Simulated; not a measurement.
# Is this AlAu2 structure a true minimum?

Theory: DFT PBE, scalar-relativistic, plane waves, PAW. Plane waves to 420 eV, a k mesh through Γ of 14×14×14 on the computed 3-atom cell and Gaussian smearing (0.10 eV); no spin polarisation.

The cell below (3 atoms, Fm-3m (No. 225)) is relaxed within its symmetry. It is a trial structure, and others of AlAu2 can lie lower.

```
CELL_PARAMETERS angstrom
0.00000 3.04878 3.04878
3.04878 0.00000 3.04878
3.04878 3.04878 0.00000
ATOMIC_POSITIONS crystal
Al 0.00000 0.00000 0.00000
Au 0.25000 0.25000 0.25000
Au 0.75000 0.75000 0.75000
```

For the test a repeat of it with 6 atoms was strained at random by about 1.5 %, the atoms were moved at random (σ = 0.10 Å), and all was relaxed without symmetry on a coarse k mesh with 0.1 eV smearing.

For metals, differences of a few meV/atom aren't resolved. Spin–orbit coupling is left out.

**Question.** What happens?

**Answer.** It returns to Fm-3m (No. 225), within 1 meV/atom of the start's energy. So it is a local minimum, stable against the distortions that fit this cell and this draw; softer or longer ones aren't excluded.

Cost: 3 runs of about 5.2 core-minutes in all, on Intel Xeon Platinum 8375C (Ice Lake) (shared hosts).